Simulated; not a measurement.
A Li vacancy in rocksalt LiCl, 63 atoms, charge −1

All numbers come from an electronic-structure code (PAW, plane waves, no spin–orbit coupling) at the single k point (¼, ¼, ¼) without its symmetry partners. The atoms were relaxed with PBEsol in a fixed cell; other functionals are single points on those atoms unless said otherwise. The valence top and gap of the host come from its small cell on a dense mesh, with the band extrema sought between the mesh points, lined up by the mean potential, PBEsol gap 6.34 eV. The charge correction uses an assumed dielectric constant of 11.

Relaxed structure:

```
Cl Li
1.0
    10.13271    0.00000    0.00000
     0.00000   10.13271    0.00000
     0.00000    0.00000   10.13271
Cl Li
32 31
Direct
  0.24920 0.00041 0.00037
  0.24770 0.00049 0.50038
  0.24770 0.50043 0.00039
  0.24028 0.50018 0.50043
  0.75117 0.00054 0.00031
  0.75264 0.00053 0.50035
  0.75265 0.50056 0.00034
  0.75992 0.50070 0.50023
  0.00016 0.24959 0.00030
  0.00018 0.24801 0.50027
  0.00007 0.75149 0.00021
  0.00017 0.75291 0.50020
  0.50011 0.24806 0.00043
  0.50034 0.24068 0.50049
  0.50000 0.75295 0.00035
  0.50009 0.76032 0.50040
  0.00018 0.00069 0.24941
  0.00018 0.00037 0.75130
  0.00018 0.50072 0.24779
  0.00014 0.50034 0.75274
  0.50019 0.00049 0.24800
  0.50018 0.00057 0.75294
  0.50010 0.50057 0.24062
  0.50026 0.50058 0.76023
  0.24959 0.24977 0.24963
  0.24961 0.24968 0.75101
  0.24948 0.75119 0.24989
  0.24937 0.75104 0.75111
  0.75094 0.24998 0.24966
  0.75099 0.24990 0.75098
  0.75086 0.75131 0.24955
  0.75075 0.75126 0.75089
  0.00037 0.00068 0.00046
  0.00014 0.00044 0.50043
  0.00025 0.50068 0.00020
  0.00009 0.50045 0.50015
  0.50025 0.00057 0.00056
  0.50033 0.00051 0.50067
  0.50020 0.50063 0.00044
  0.25165 0.25195 0.00038
  0.25615 0.25555 0.50021
  0.25138 0.74882 0.00064
  0.25580 0.74414 0.50077
  0.74848 0.25224 0.00039
  0.74473 0.25663 0.50039
  0.74830 0.74897 0.00016
  0.74433 0.74513 0.50021
  0.25177 0.00042 0.25199
  0.25177 0.00030 0.74878
  0.25583 0.50051 0.25632
  0.25613 0.50004 0.74470
  0.74871 0.00084 0.25186
  0.74871 0.00077 0.74889
  0.74423 0.50089 0.25602
  0.74455 0.50073 0.74439
  0.00037 0.25273 0.25178
  0.00050 0.25181 0.74876
  0.00016 0.74952 0.25169
  0.99996 0.74866 0.74857
  0.50029 0.25648 0.25648
  0.50049 0.25643 0.74481
  0.50015 0.74500 0.25621
  0.49997 0.74492 0.74459
```

Chemical potentials μ are those of reference phases of the elements at zero temperature by the same functional (the usual solids, diamond for C, grey Sn, and the molecules H2, N2, O2, F2, Cl2, Br2 and S8).

```csv
functional,E(defect) − E(host) − Σ nμ + q·E_VBM (eV),monopole (eV),alignment (eV),formation energy at E_F = VBM (eV),moment (μB),"wall time, shared host"
PBEsol,4.82,0.18,0.10,5.10,0 (no spin),2.5 s on NVIDIA GB200 (relaxation)
```

Problem. How does the monopole term follow by hand for this cubic cell?

Solution. q²·α·e²/(4πε₀)/(2εL) with the Madelung constant α = 2.837 and e²/4πε₀ = 14.40 eV·Å: 1 × 2.837 × 14.40 / (2 × 11 × 10.133) = 0.18 eV.

All elements are taken at their own reference at once; growth conditions shift these energies, within the limits that competing phases set.

One k point and a cell of this size can leave errors of several tenths of an eV in such numbers.
